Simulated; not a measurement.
# GaF3: the cost of one run

Program: an electronic-structure code. Level of theory: DFT PBE, scalar-relativistic, plane waves, PAW. These are calculated values, not measurements.

## Step 1: The structure to begin with

It takes space group P6/mmm (No. 191, hexagonal). Conventional cell: a = 7.367 Å, b = 7.367 Å, c = 3.830 Å, α = 90.00°, β = 90.00°, γ = 120.00°. Ga (site symmetry mmm) has 6 F at 1.92 Å as nearest neighbours. F (site symmetry mmm) has 2 Ga at 1.92 Å as nearest neighbours. F (site symmetry mm2) is surrounded by 2 Ga at 1.92 Å.

Coordinates:

```xyz
12
Lattice="7.3667 0.0000 0.0000 -3.6834 6.3798 0.0000 0.0000 0.0000 3.8301" Properties=species:S:1:pos:R:3 pbc="T T T"
Ga    3.6834    0.0000    0.0000
Ga    1.8417    3.1899    0.0000
Ga   -1.8417    3.1899    0.0000
F     3.6834    0.0000    1.9150
F     1.3756    5.0474    0.0000
F     2.3078    1.3324    0.0000
F    -1.3756    5.0474    0.0000
F     5.0589    1.3324    0.0000
F     1.8417    3.1899    1.9150
F     0.0000    2.6648    0.0000
F     3.6834    3.7150    0.0000
F    -1.8417    3.1899    1.9150
```

The cell was relaxed beforehand at this level, from a generated guess; it is a trial structure. At a tolerance of 0.02 Å it has space group P6/mmm (No. 191); it has 15.00 Å³/atom, an uncorrected energy of -2.58 eV/atom over the elements and, on its mesh, gap 4.36 eV.

## Step 2: Seeking the band edges over the whole zone

Contents of input.yaml:

```yaml
crystal:
  lattice:
    - [7.3667155708, 0.0, 0.0]
    - [-3.6833577854, 6.3797628268, 0.0]
    - [0.0, 0.0, 3.8300577165]
  atoms:
    - { symbol: Ga, position: [0.5, 0.0, 0.0] }
    - { symbol: Ga, position: [0.5, 0.5, 0.0] }
    - { symbol: Ga, position: [0.0, 0.5, 0.0] }
    - { symbol: F, position: [0.5, 0.0, 0.5] }
    - { symbol: F, position: [0.5823056945, 0.7911528472, 0.0] }
    - { symbol: F, position: [0.4176943055, 0.2088471528, 0.0] }
    - { symbol: F, position: [0.2088471528, 0.7911528472, 0.0] }
    - { symbol: F, position: [0.7911528472, 0.2088471528, 0.0] }
    - { symbol: F, position: [0.5, 0.5, 0.5] }
    - { symbol: F, position: [0.2088471528, 0.4176943055, 0.0] }
    - { symbol: F, position: [0.7911528472, 0.5823056945, 0.0] }
    - { symbol: F, position: [0.0, 0.5, 0.5] }
basis:
  ecutwfc: 420
kpoints:
  mp_grid: { grid: [6, 6, 6] }
  band_path: { path: [VBM, CBM], npoints: 2 }
hamiltonian:
  xc: pbe
scf:
  occupations: { method: gaussian, width: 0.02 }
output:
  forces: false
  stress: false
  eigenvalues: true
checkpoint:
  read: start.run
  write: ck
  compress: false
  write_wavefunctions: false
  write_every: 100000
```

Started as:

```
> dft run input.yaml --threads 1 --pin off --max-ram 2560MiB --backend cpu --events-out ev --progress --plain --runs-dir out
```

**Question.** How long does this run take on 1 thread of Arm Neoverse V1, shared host, and how much memory does it need?

About 53 s, with a peak of 0.49 GiB.
